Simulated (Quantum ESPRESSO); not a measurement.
# GaP (F-43m): zone-centre phonons, part 2 of 4

Aim: the zone-centre modes of GaP (F-43m).

Quantum ESPRESSO 7.5; DFT LDA, scalar-relativistic, plane waves, PseudoDojo norm-conserving pseudopotentials.

So far, gap on the k-mesh (eV): step 2 (a first look) 1.50; step 3 (relaxation) 1.44.

### 5. Linear response at Γ

At q = 0 one unit cell holds all displacements; symmetry groups them into irreducible representations that are solved one by one. The response to a field gives ε∞ and the Born charges, which polar modes need.

Contents of ph.in:

```
phonons
&INPUTPH
  prefix = 'x'
  outdir = './tmp'
  fildyn = 'g.dyn'
  tr2_ph = 1.0d-18
  epsil  = .true.
/
0.000000000000 0.000000000000 0.000000000000
```

Launch:

```
> OMP_NUM_THREADS=1 mpirun -n 4 ph.x -nk 4 -in ph.in > ph.out
```

Output:

```text
[banners, grids, parts of the stress and lines that vanish by symmetry left out]
[banner, memory and clock lines left out]
Program PHONON v.7.5

     ./tmp/x.save/

     IMPORTANT: XC functional enforced from input :
     Exchange-correlation= PW
                           (   1   4   0   0   0   0   0)
     Any further DFT definition will be discarded
     Please, verify this is what you really want

     G-vector sticks info

     Reading collected, re-writing distributed wavefunctions in ./tmp/

     Number and degeneracy of irreps per q-point
       N         xq(1)         xq(2)         xq(3)   N irreps
       1   0.000000000   0.000000000   0.000000000       2
        3   3

     Calculation of q =    0.0000000   0.0000000   0.0000000

     phonons

     bravais-lattice index     =            2
     lattice parameter (alat)  =      10.1806  a.u.
     unit-cell volume          =     263.7881 (a.u.)^3
     number of atoms/cell      =            2
     number of atomic types    =            2
     kinetic-energy cut-off    =      88.0000  Ry
     charge density cut-off    =     352.0000  Ry
     convergence threshold     =      1.0E-18
     beta                      =       0.7000
     number of iterations used =            4
     Exchange-correlation= PW
                           (   1   4   0   0   0   0   0)

     celldm(1)=   10.18056  celldm(2)=    0.00000  celldm(3)=    0.00000
     celldm(4)=    0.00000  celldm(5)=    0.00000  celldm(6)=    0.00000

     crystal axes: (cart. coord. in units of alat)
               a(1) = ( -0.5000  0.0000  0.5000 )
               a(2) = (  0.0000  0.5000  0.5000 )
               a(3) = ( -0.5000  0.5000  0.0000 )

     reciprocal axes: (cart. coord. in units 2 pi/alat)
               b(1) = ( -1.0000 -1.0000  1.0000 )
               b(2) = (  1.0000  1.0000  1.0000 )
               b(3) = ( -1.0000  1.0000 -1.0000 )

     Atoms inside the unit cell:

     Cartesian axes

     site n.  atom      mass           positions (alat units)
        1  Ga     69.7230   tau(    1) = (    0.00000    0.00000    0.00000  )
        2  P      30.9738   tau(    2) = (   -0.25000    0.25000    0.25000  )

     Computing dynamical matrix for
                    q = (   0.0000000   0.0000000   0.0000000 )

     25 Sym.Ops. (with q -> -q+G )

     G cutoff =  924.1157  (  29603 G-vectors)     FFT grid: ( 45, 45, 45)
     number of k points=    29
                       cart. coord. in units 2pi/alat
        k(    1) = (   0.0000000   0.0000000   0.0000000), wk =   0.0039062
        k(    2) = (  -0.1250000   0.1250000  -0.1250000), wk =   0.0312500
        k(    3) = (  -0.2500000   0.2500000  -0.2500000), wk =   0.0312500
        [... further k-points left out ...]

     PseudoPot. # 1 for Ga read from file:
     ./pseudo/Ga.upf
     Pseudo is Norm-conserving + core correction, Zval = 13.0
     Using radial grid of 1858 points,  6 beta functions with:
                l(1) =   0
                l(2) =   0
                l(3) =   1
                l(4) =   1
                l(5) =   2
                l(6) =   2

     PseudoPot. # 2 for P  read from file:
     ./pseudo/P.upf
     Pseudo is Norm-conserving + core correction, Zval =  5.0
     Using radial grid of 1298 points,  6 beta functions with:
                l(1) =   0
                l(2) =   0
                l(3) =   1
                l(4) =   1
                l(5) =   2
                l(6) =   2

     Mode symmetry, T_d (-43m)  point group:

     Electric field:
     Dielectric constant
     Born effective charges as d Force / d E

     Atomic displacements:
     There are    2 irreducible representations

     Representation     1      3 modes -  To be done

     Representation     2      3 modes -  To be done

     Alpha used in Ewald sum =   2.8000

     Electric Fields Calculation

      iter #   1   av.it.:   8.6
      thresh= 1.000E-02 alpha_mix =  0.700 |ddv_scf|^2 =  8.080E-08

      iter #   2   av.it.:  16.6
      thresh= 2.843E-05 alpha_mix =  0.700 |ddv_scf|^2 =  5.937E-09

      iter #   3   av.it.:  16.4
      thresh= 7.705E-06 alpha_mix =  0.700 |ddv_scf|^2 =  5.089E-11

      iter #   4   av.it.:  17.5
      thresh= 7.134E-07 alpha_mix =  0.700 |ddv_scf|^2 =  4.525E-12

      iter #   5   av.it.:  17.1
      thresh= 2.127E-07 alpha_mix =  0.700 |ddv_scf|^2 =  1.497E-13

      iter #   6   av.it.:  15.8
      thresh= 3.869E-08 alpha_mix =  0.700 |ddv_scf|^2 =  2.796E-15

      iter #   7   av.it.:  16.7
      thresh= 5.288E-09 alpha_mix =  0.700 |ddv_scf|^2 =  7.611E-17

      iter #   8   av.it.:  17.4
      thresh= 8.724E-10 alpha_mix =  0.700 |ddv_scf|^2 =  9.050E-20

     End of electric fields calculation

          Dielectric constant in cartesian axis

          (      11.587026971      -0.000000000      -0.000000000 )
          (      -0.000000000      11.587026971       0.000000000 )
          (      -0.000000000       0.000000000      11.587026971 )

          Effective charges (d Force / dE) in cartesian axis without acoustic sum rule applied (asr)

           atom    1  Ga    Mean Z*:        2.04118
      Ex  (        2.04118        0.00000        0.00000 )
      Ey  (        0.00000        2.04118       -0.00000 )
      Ez  (        0.00000       -0.00000        2.04118 )
           atom    2  P     Mean Z*:       -2.16044
      Ex  (       -2.16044       -0.00000       -0.00000 )
      Ey  (       -0.00000       -2.16044        0.00000 )
      Ez  (       -0.00000        0.00000       -2.16044 )

          Effective charges Sum: Mean:       -0.11926
             -0.11926       -0.00000        0.00000
             -0.00000       -0.11926        0.00000
              0.00000        0.00000       -0.11926

          Effective charges (d Force / dE) in cartesian axis with asr applied:
           atom    1  Ga    Mean Z*:        2.10081
      E*x (        2.10081        0.00000        0.00000 )
      E*y (        0.00000        2.10081       -0.00000 )
      E*z (        0.00000       -0.00000        2.10081 )
           atom    2  P     Mean Z*:       -2.10081
      E*x (       -2.10081       -0.00000       -0.00000 )
      E*y (       -0.00000       -2.10081        0.00000 )
      E*z (       -0.00000        0.00000       -2.10081 )

     Representation #   1 modes #   1   2   3

     Self-consistent Calculation

      iter #   1   av.it.:   7.8
      thresh= 1.000E-02 alpha_mix =  0.700 |ddv_scf|^2 =  4.599E-08

      iter #   2   av.it.:  16.7
      thresh= 2.144E-05 alpha_mix =  0.700 |ddv_scf|^2 =  3.745E-09

      iter #   3   av.it.:  16.7
      thresh= 6.119E-06 alpha_mix =  0.700 |ddv_scf|^2 =  6.051E-11

      iter #   4   av.it.:  17.2
      thresh= 7.779E-07 alpha_mix =  0.700 |ddv_scf|^2 =  6.737E-12

      iter #   5   av.it.:  17.2
      thresh= 2.596E-07 alpha_mix =  0.700 |ddv_scf|^2 =  2.457E-14

      iter #   6   av.it.:  16.8
      thresh= 1.567E-08 alpha_mix =  0.700 |ddv_scf|^2 =  1.747E-16

[...]
End of self-consistent calculation

     Convergence has been achieved

     Representation #   2 modes #   4   5   6

     Self-consistent Calculation

[...]
iter #   3   av.it.:  17.6
      thresh= 8.680E-05 alpha_mix =  0.700 |ddv_scf|^2 =  6.709E-10

      iter #   4   av.it.:  17.6
      thresh= 2.590E-06 alpha_mix =  0.700 |ddv_scf|^2 =  1.539E-11

      iter #   5   av.it.:  17.1
      thresh= 3.923E-07 alpha_mix =  0.700 |ddv_scf|^2 =  1.993E-13

      iter #   6   av.it.:  17.1
      thresh= 4.465E-08 alpha_mix =  0.700 |ddv_scf|^2 =  5.089E-15

      iter #   7   av.it.:  16.6
      thresh= 7.134E-09 alpha_mix =  0.700 |ddv_scf|^2 =  1.674E-16

      iter #   8   av.it.:  17.4
      thresh= 1.294E-09 alpha_mix =  0.700 |ddv_scf|^2 =  2.774E-18

      iter #   9   av.it.:  17.0
      thresh= 1.665E-10 alpha_mix =  0.700 |ddv_scf|^2 =  5.281E-20

     End of self-consistent calculation

     Convergence has been achieved

     Number of q in the star =    1
     List of q in the star:
          1   0.000000000   0.000000000   0.000000000

          Dielectric constant in cartesian axis

          (      11.587026971      -0.000000000      -0.000000000 )
          (      -0.000000000      11.587026971       0.000000000 )
          (      -0.000000000       0.000000000      11.587026971 )

          Effective charges (d Force / dE) in cartesian axis without acoustic sum rule applied (asr)

           atom    1  Ga    Mean Z*:        2.04118
      Ex  (        2.04118        0.00000        0.00000 )
      Ey  (        0.00000        2.04118       -0.00000 )
      Ez  (        0.00000       -0.00000        2.04118 )
           atom    2  P     Mean Z*:       -2.16044
      Ex  (       -2.16044       -0.00000       -0.00000 )
      Ey  (       -0.00000       -2.16044        0.00000 )
      Ez  (       -0.00000        0.00000       -2.16044 )

          Effective charges Sum: Mean:       -0.11926
             -0.11926       -0.00000        0.00000
             -0.00000       -0.11926        0.00000
              0.00000        0.00000       -0.11926

          Effective charges (d Force / dE) in cartesian axis with asr applied:
           atom    1  Ga    Mean Z*:        2.10081
      E*x (        2.10081        0.00000        0.00000 )
      E*y (        0.00000        2.10081       -0.00000 )
      E*z (        0.00000       -0.00000        2.10081 )
           atom    2  P     Mean Z*:       -2.10081
      E*x (       -2.10081       -0.00000       -0.00000 )
      E*y (       -0.00000       -2.10081        0.00000 )
      E*z (       -0.00000        0.00000       -2.10081 )

     Diagonalizing the dynamical matrix

     q = (    0.000000000   0.000000000   0.000000000 )

 **************************************************************************
     freq (    1) =       0.094258 [THz] =       3.144118 [cm-1]
     freq (    2) =       0.094258 [THz] =       3.144118 [cm-1]
     freq (    3) =       0.094258 [THz] =       3.144118 [cm-1]
     freq (    4) =      10.950761 [THz] =     365.278085 [cm-1]
     freq (    5) =      10.950761 [THz] =     365.278085 [cm-1]
     freq (    6) =      10.950761 [THz] =     365.278085 [cm-1]
 **************************************************************************

     Mode symmetry, T_d (-43m)  point group:

     freq (   1-   3) =          3.1  [cm-1]   --> T_2  G_15 P_4   I+R
     freq (   4-   6) =        365.3  [cm-1]   --> T_2  G_15 P_4   I+R
```

It took 1.8 min on 4 MPI ranks of AMD EPYC 9R14 (Zen 4), shared host.

Numbers from this step:

* miss of the charge sum rule: 0.1193 e
* largest acoustic frequency at the zone centre before the sum rule: 3.14 cm⁻¹
* highest optical zone-centre mode (no LO-TO term): 365.3 cm⁻¹
* lowest optical zone-centre mode: 365.3 cm⁻¹
* mean high-frequency dielectric constant: 11.59
* largest Born charge in size (third of the trace): 2.160 e

Born charge (rows field, columns displacement), before the sum rule (e), principal values of the symmetric part by kind of site:

```csv
atom,atoms with these values,low,middle,high,mean
Ga1,1,2.04,2.04,2.04,2.04
P2,1,-2.16,-2.16,-2.16,-2.16
```

In full for Ga1:

```
2.04 0.00 0.00
0.00 2.04 0.00
0.00 0.00 2.04
```

High-frequency dielectric tensor:

```
11.59  0.00  0.00
 0.00 11.59  0.00
 0.00  0.00 11.59
```

The acoustic modes at Γ come out as far as 3.1 cm⁻¹ from zero, where they should vanish, a small numerical error; the Born charges miss their sum rule by 0.12 e, too much: mesh or cutoff is short for the field response.

### 6. Modes with the sum rule

A rigid shift of the crystal must cost nothing, but grids and finite bases break this; the acoustic sum rule is imposed before the matrix is diagonalised again. With Born charges the intensities follow, and the static dielectric tensor.

Contents of dynmat.in:

```
&INPUT
  fildyn = 'g.dyn'
  asr    = 'simple'
  fileig = 'dynmat.eig'
  lperm  = .true.
/
```

Launch:

```
> dynmat.x -in dynmat.in > dynmat.out
```

Output:

```text
[banner, memory and clock lines left out]
Program DYNMAT v.7.5

     Reading Dynamical Matrix from file g.dyn
     ...Force constants read
     ...epsilon and Z* read
     A direction for q was not specified:TO-LO splitting will be absent

     Polarizability (A^3 units)
     multiply by 0.220799 for Clausius-Mossotti correction
        32.932348   -0.000000   -0.000000
        -0.000000   32.932348    0.000000
        -0.000000    0.000000   32.932348

     IR activities are in (D/A)^2/amu units

# mode   [cm-1]    [THz]      IR
    1     -0.00   -0.0000    0.0000
    2      0.00    0.0000    0.0000
    3      0.00    0.0000    0.0000
    4    365.27   10.9506    4.7478
    5    365.27   10.9506    4.7478
    6    365.27   10.9506    4.7478

Electronic dielectric permittivity tensor (relative, adimensional)
        11.587027   -0.000000   -0.000000
        -0.000000   11.587027    0.000000
        -0.000000    0.000000   11.587027

 ... with zone-center polar mode contributions
        13.528583    0.000000   -0.000000
         0.000000   13.528583    0.000000
        -0.000000    0.000000   13.528583
```

The job ended after 0.65 s (1 thread).

Read from the output:

* mean static dielectric constant: 13.53

Unit eigenvectors of the mass-weighted matrix after the sum rule; no LO-TO term. Modes at Γ, with each element's share of the kinetic energy:

```csv
mode,frequency (cm⁻¹),symmetry,Ga %,P %
1,0.0,acoustic,69,31
2,0.0,acoustic,69,31
3,0.0,acoustic,69,31
4,365.3,T2,31,69
5,365.3,T2,31,69
6,365.3,T2,31,69
```

Displacements in mode 5 (365.3 cm⁻¹), the largest set to 1:
```
Ga1  0.00 -0.44  0.00
P2   0.00  1.00  0.00
```

Degenerate modes summed, no LO-TO term. Lines of the infrared spectrum (strongest = 100):

| position (cm⁻¹) | lines merged | label | IR intensity, relative |
| --- | --- | --- | --- |
| 365 | 3 | T2 | 100 |

Static dielectric tensor (ions relaxed, fixed cell):

```
13.53  0.00  0.00
 0.00 13.53  0.00
 0.00  0.00 13.53
```

The rule moves no optical mode by more than 0.1 cm⁻¹.

### 7. The LO-TO splitting (1 0 0)

A longitudinal polar mode sets up a macroscopic field that stiffens it; the term hangs on the direction from which q goes to zero.

Contents of dynmat.in:

```
&INPUT
  fildyn = 'g.dyn'
  asr    = 'simple'
  fileig = 'dynmat.eig'
  q(1)   = 1.0
  q(2)   = 0.0
  q(3)   = 0.0
/
```

Launch:

```
> dynmat.x -in dynmat.in > dynmat.out
```

Output:

```text
[banner, memory and clock lines left out]
Program DYNMAT v.7.5

     Reading Dynamical Matrix from file g.dyn
     ...Force constants read
     ...epsilon and Z* read

     Polarizability (A^3 units)
     multiply by 0.220799 for Clausius-Mossotti correction
        32.932348   -0.000000   -0.000000
        -0.000000   32.932348    0.000000
        -0.000000    0.000000   32.932348

     IR activities are in (D/A)^2/amu units

# mode   [cm-1]    [THz]      IR
    1     -0.00   -0.0000    0.0000
    2     -0.00   -0.0000    0.0000
    3      0.00    0.0000    0.0000
    4    365.27   10.9506    4.7478
    5    365.27   10.9506    4.7478
    6    394.69   11.8325    4.7478
```

Run time: 0.64 s. Hardware: 1 thread.

Read from the output:

```
highest mode moved by the LO-TO term : 394.7 cm⁻¹
```

Zone-centre frequencies as printed; negative means imaginary. Modes:

```csv
mode,frequency (cm⁻¹)
1,0
2,0
3,0
4,365.3
5,365.3
6,394.7
```

The field moves one mode, from 365 to 395 cm⁻¹; the others stay.

### 8. Self-consistent run for the response, volume × 0.94

Bonds stiffen under compression, so frequencies follow the volume; the atoms are not relaxed anew.

Contents of scf.in:

```
&CONTROL
  calculation = 'scf'
  prefix      = 'x'
  outdir      = './tmp'
  pseudo_dir  = './pseudo'
  tprnfor     = .true.
  tstress     = .true.
/
&SYSTEM
  ibrav       = 2
  celldm(1)   = 9.97273616
  nat         = 2
  ntyp        = 2
  ecutwfc     = 88.0
  occupations = 'fixed'
  nbnd        = 11
/
&ELECTRONS
  conv_thr         = 1.0d-12
  mixing_beta      = 0.7
  electron_maxstep = 100
/
ATOMIC_SPECIES
 Ga     69.7230  Ga.upf
 P      30.9738  P.upf
ATOMIC_POSITIONS crystal
 Ga     0.000000000   0.000000000   0.000000000
 P      0.250000000   0.250000000   0.250000000
K_POINTS automatic
 8 8 8 0 0 0
```

Launch:

```
> OMP_NUM_THREADS=1 mpirun -n 4 pw.x -nk 4 -in scf.in > scf.out
```

Output:

```text
[banners, grids, parts of the stress and lines that vanish by symmetry left out]
[banner, memory and clock lines left out]
Program PWSCF v.7.5

[...]
kinetic-energy cutoff     =      88.0000  Ry
     charge density cutoff     =     352.0000  Ry
     scf convergence threshold =      1.0E-12
[...]
Exchange-correlation= SLA  PW   NOGX NOGC
                           (   1   4   0   0   0   0   0)
[...]
24 Sym. Ops. (no inversion) found
[...]
number of k points=    29
[...]
End of self-consistent calculation
[...]
highest occupied, lowest unoccupied level (ev):     8.6954    9.9984
!    total energy              =    -166.69543769 Ry
[...]
convergence has been achieved in  10 iterations
[...]
atom    1 type  1   force =     0.00000000    0.00000000   -0.00000000
     atom    2 type  2   force =    -0.00000000    0.00000000   -0.00000000
     Total force =     0.000000     Total SCF correction =     0.000000
[...]
total   stress  (Ry/bohr**3)                   (kbar)     P=       63.93
[...]
XML data file, charge density, pseudopotentials, collected wavefunctions
```

Run time: 6.5 s. Hardware: 4 MPI ranks; 25 s of CPU time.

Numbers from this step:

| Quantity | Value |
| --- | --- |
| volume per atom | 18.37 Å³ |
| pressure | 6.393 GPa |
| gap on the k-mesh | 1.303 eV |

(Continued in part 3 of 4.)

[Host names and launcher messages were left out of these logs when they were recorded.]

[Logs are printed without paths, hosts, clocks, repeated set-up lines and the standing remarks that a program may print on its own settings, such as how far it seeks lower states.]

[Hosts, paths, dates, database ids (printed as entryN), source tags and the programs' standing remarks are cut or masked in the printed files.]
